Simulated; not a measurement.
Structure: an ordered 4-atom cell of MgCdTe2 on the wurtzite lattice (P3m1), at its r2SCAN minimum. Mg is surrounded by 4 Te at 2.80–2.81 Å; Cd is surrounded by 4 Te at 2.84 Å; Te is surrounded by 1 Mg at 2.81 Å and 3 Cd at 2.84 Å; Te is surrounded by 3 Mg at 2.80 Å and 1 Cd at 2.84 Å.

Space group P3m1 (No. 156). a = 4.607 Å, b = 4.607 Å, c = 7.519 Å, α = 90.00°, β = 90.00°, γ = 120.00°

| atom | site | symmetry | x | y | z |
| --- | --- | --- | --- | --- | --- |
| Mg | 1b | 3m. | 0.3333 | 0.6667 | 0.9973 |
| Cd | 1c | 3m. | 0.6667 | 0.3333 | 0.5020 |
| Te | 1b | 3m. | 0.3333 | 0.6667 | 0.3708 |
| Te | 1c | 3m. | 0.6667 | 0.3333 | 0.8799 |

4 runs of the program on this cell differ in the functional (and in the settings that go with it). Levels are in eV from each run's valence top; v1 is the last filled band, c1 the first empty one.

Run A, mean stress 0.0 GPa (compression positive):
```tsv
point	v5	v3	v1	c1	c2	c3
Γ	-0.82	-0.13	0.00	1.84	3.01	5.32
M	-3.08	-1.62	-0.67	3.02	3.78	4.45
K	-2.89	-1.78	-1.61	3.68	4.72	5.91
A	-2.03	-0.69	-0.16	2.74	3.59	5.54
```

Run B, mean stress -0.1 GPa (compression positive):
```tsv
point	v5	v3	v1	c1	c2	c3
Γ	-0.89	-0.15	0.00	2.79	3.88	6.39
M	-3.39	-1.75	-0.73	4.07	4.75	5.54
K	-3.21	-1.92	-1.75	4.73	5.99	6.96
A	-2.25	-0.75	-0.19	3.78	4.47	6.62
```

Run C, mean stress +0.9 GPa (compression positive):
```tsv
point	v5	v3	v1	c1	c2	c3
Γ	-0.79	-0.13	0.00	1.32	2.44	4.85
M	-3.06	-1.57	-0.65	2.66	3.26	4.14
K	-2.90	-1.75	-1.56	3.39	4.29	5.29
A	-2.04	-0.66	-0.17	2.28	3.00	5.08
```

Run D, mean stress 0.0 GPa (compression positive):
```tsv
point	v5	v3	v1	c1	c2	c3
Γ	-0.87	-0.14	0.00	2.17	3.23	5.70
M	-3.31	-1.71	-0.71	3.42	4.09	4.87
K	-3.14	-1.87	-1.70	4.08	5.29	6.25
A	-2.19	-0.72	-0.18	3.14	3.81	5.94
```

Task: Match the runs to PBE, r2SCAN, HSE06, PBE0.

Result: A is r2SCAN, B is PBE0, C is PBE, D is HSE06. In order of the gap: PBE 1.32, r2SCAN 1.84, HSE06 2.17, PBE0 2.79 eV.

Simulation only: spin-unpolarised, and no claim that this is the phase found in nature.

Spin-orbit coupling is left out, which matters wherever the heavy atoms make up the band edges.

The stress of a hybrid is loosely converged in these runs.

The meshes of the hybrids are coarse, so their gaps aren't converged to the digits shown.

Wall times with 4 atoms in the input: r2SCAN single point, 27 s; PBE band structure, 28 s; PBE relaxation, 66 s; r2SCAN relaxation, 1.9 min; PBE0 single point, 5.3 min; HSE06 single point, 7.1 min. They ran on 2 threads of Intel Xeon at 2.5 GHz (Skylake/Cascade Lake). Launch command: `dft run input.yaml --threads 2 --pin off --max-ram 2211MiB --backend cpu --events-out ev --progress --plain --runs-dir out`. The times give a sense of scale, and aren't a controlled comparison. The hosts were shared, and the program was a development build.
